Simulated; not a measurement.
# Settings compared: ScPtO3

Run with:

```bash
dft run input.yaml --threads 1 --pin off --max-ram 2560MiB --backend cpu --events-out ev --progress --plain --runs-dir out
```

The input file (plane waves):

```yaml
crystal:
  lattice:
    - [3.1272537, -0.03232835, -0.02416818]
    - [1.61492713, -4.92312337, -0.00245528]
    - [0.05684499, 0.01427275, -7.2683962]
  atoms:
    - { symbol: O, position: [0.930927, 0.196751, 0.729303] }
    - { symbol: O, position: [0.08973, 0.866311, 0.23682] }
    - { symbol: Sc, position: [0.216131, 0.489956, 0.7471] }
    - { symbol: Sc, position: [0.741948, 0.491251, 0.254952] }
    - { symbol: O, position: [0.634603, 0.741876, 0.951854] }
    - { symbol: O, position: [0.336349, 0.251519, 0.458482] }
    - { symbol: O, position: [0.350374, 0.244076, 0.05414] }
    - { symbol: O, position: [0.679863, 0.753047, 0.54209] }
    - { symbol: Pt, position: [0.974253, 0.984018, 0.00016] }
    - { symbol: Pt, position: [0.971645, 0.011229, 0.503535] }
kpoints:
  mp_grid: { grid: [6, 4, 3], shift: [0.0, 0.5, 0.5] }
magnetization:
  spin_polarized: false
scf:
  occupations: { method: fermi_dirac }
hamiltonian:
  pseudopotentials: { kind: paw }
  xc: r2scan
basis:
  ecutwfc: 500
output:
  forces: true
  stress: true
  eigenvalues: true
```

Origin of the cell: a known structure type with other elements, at an estimated volume, so it need not be a known compound.

The smearing width isn't typed, so it takes its default of 0.1 eV.

Output of this run (shortened):

```
Pseudopotentials: kind: paw
Pseudopotential: O, paw, valence charge 6, recommended cutoff 500 eV (meta_gga), O.paw
Pseudopotential: Sc, paw, valence charge 11, recommended cutoff 500 eV (meta_gga), Sc.paw
Pseudopotential: Pt, paw, valence charge 18, recommended cutoff 500 eV (meta_gga), Pt.paw
Functional definition: r2SCAN
  exchange = r2scan_x(k0 = k0, k1 = k1, a1 = a1)
  correlation = r2scan_c
Crystal: 10 atoms, lattice volume = 111.517 Å³
Basis set: ecut = 500 eV, 2839 PW (Γ), exchange–correlation on 96×160×216 points (64 copies of the dense FFT grid, shifted against one another)
Bands: 57, of which v1, the nominal top of the filled ones, is band 47 counted from 1 (46 counted from 0)
Symmetry: 1 space group operations
[… 11 lines left out …]
Initial density: superposition of atomic densities (neutral atoms: chi_scale 0, normalization atom), corrected by the library's trained network
Functional: x = r2scan, c = r2scan; τ floored in thin density (d = 2e-4 eV/Å³)
SCF iter   1: F=—  HF=-32765.697188 eV  Δρ=2.63e-2  dr2=1.15e0  dr2_τ=6.34e-1
SCF iter   2: F=—  HF=-32765.790698 eV  Δρ=1.12e-2  dr2=1.77e-1  dr2_τ=4.64e-2
SCF iter   3: F=—  HF=-32765.795204 eV  Δρ=6.29e-3  dr2=5.60e-2  dr2_τ=8.09e-3
SCF iter   4: F=—  HF=-32765.795540 eV  Δρ=2.85e-3  dr2=7.36e-3  dr2_τ=9.09e-4
SCF iter   5: F=—  HF=-32765.796331 eV  Δρ=1.22e-3  dr2=2.46e-3  dr2_τ=1.31e-4
SCF iter   6: F=—  HF=-32765.796382 eV  Δρ=3.35e-4  dr2=3.91e-4  dr2_τ=9.29e-6
SCF iter   7: F=—  HF=-32765.796383 eV  Δρ=2.07e-4  dr2=9.62e-5  dr2_τ=7.19e-6
SCF iter   8: F=—  HF=-32765.796378 eV  Δρ=7.37e-5  dr2=2.37e-5  dr2_τ=6.96e-7
SCF iter   9: F=—  HF=-32765.796376 eV  Δρ=2.60e-5  dr2=1.28e-6  dr2_τ=1.03e-7
SCF iter  10: F=—  HF=-32765.796376 eV  Δρ=1.75e-5  dr2=4.04e-7  dr2_τ=4.92e-8
SCF iter  11: F=-32765.796376 eV  HF=-32765.796376 eV  Δρ=7.25e-6  dr2=7.25e-8  dr2_τ=6.86e-9
SCF 1 converged in 11 iterations: F = -32765.796376 eV  dr2 = 7.25e-8
SCF converged after 11 iterations
Free energy (F): -32765.796376 eV
Harris-Foulkes:  -32765.796376 eV  (|F-HF|=2.97e-8)
Internal energy: -32765.595483 eV  (E = F + TS)
E sigma→0 (E₀):  -32765.695930 eV
Entropy (-TS):   -0.200894 eV (-20.089 meV/atom)
Fermi energy:    15.034730 eV
--- Per-component energies (eV) ---
  E_band       = -817.666719
  E_kinetic    = 2861.735277
  E_local      = -7484.110307  (includes V_loc(G=0)·N_el)
  E_nonlocal   = 850.996846
  E_hartree    = 2751.455652
  E_xc         = -1144.192911
  E_vxc        = -1595.512736  (∫ρ·V_xc dr)
  E_paw        = -21845.317678  (= ΣΔE_a)
  E_vpaw       = -1055.350157  (= ΣTr[D̂ρ^β])
  E_aug_tail   = 0.006235  (compensation charges beyond the density's cutoff)
  E_vtau       = 101.662061  (kinetic-family band-sum trace: ∫τ·v_τ [+ j·A + Jᵃ·Aᵃ] dr)
  E_ewald      = -8755.036980
  E_core_change = -1.131618  (= ΣΔE_core)
  E_smearing   = -0.200894  (= −TS)
  Σ components = -32765.796376   (vs F -32765.796376, Δ=0.00e0)
--- Forces (eV/Å), atoms counted from 1 ---
  atom   1  O     -1.566862    -1.406144    -4.178323
[… 4 lines left out …]
  atom   6  O      0.012930    -3.653719     1.253774
  atom   7  O     -0.587924    -2.325604    -0.354106
  atom   8  O     -2.651817     4.011956    -0.854977
  atom   9  Pt     2.490830    -3.992934     4.413524
  atom  10  Pt     3.450911     0.214403     3.326375
  max |Σ_I F_I| component: 1.55e-4 eV/Å
--- Stress (GPa, compression-positive) ---
       19.789188      -5.627574       0.770630
       -5.627569       5.788465       0.146764
        0.770629       0.146763       8.985250
  P = ⅓ Tr σ = 11.5210 GPa (115.210 kbar)
```

The same input was run again with these changes:

1. `basis.ecutwfc` 500 → "400 eV"
2. `scf.algorithm` default → direct_min; `kpoints.mp_grid.grid` [6, 4, 3] → [9, 6, 4]
3. `total_charge` default → 1; `kpoints.mp_grid.grid` [6, 4, 3] → [9, 6, 4]
4. `accuracy` default → high; `scf.occupations.method` fermi_dirac → tetrahedron_uncorrected

```
 run        end  SCF iterations  P (GPa)  max force component (eV/Å)  moment (μB)  ΔE(σ→0) (meV/atom)
base  converged              11    11.52                       4.822            –                   0
   1  converged              11    11.51                       4.826            –                7.74
   2  converged               8    11.51                       4.822            –                0.12
   3  converged              13        –                       4.877            –                   –
   4  converged              17    11.50                       4.804            –                4.73
```

Energies are compared only where functional, datasets, charge and starting cell are the same.

Caveats of the base run: no moments, though an odd count or open d shells may carry them; no spin-orbit coupling, though heavy elements are present; the k mesh is coarse if the cell is a metal.

Run 1: the cutoff lies below the datasets' advice.
Run 3: charged cell with a uniform background, whose pressure depends on convention.

Time of the base run: 30 s on 1 thread of Intel(R) Xeon(R) 6975P-C (Granite Rapids), with other jobs on the host, peak memory 0.71 GiB, from the program's own first density.
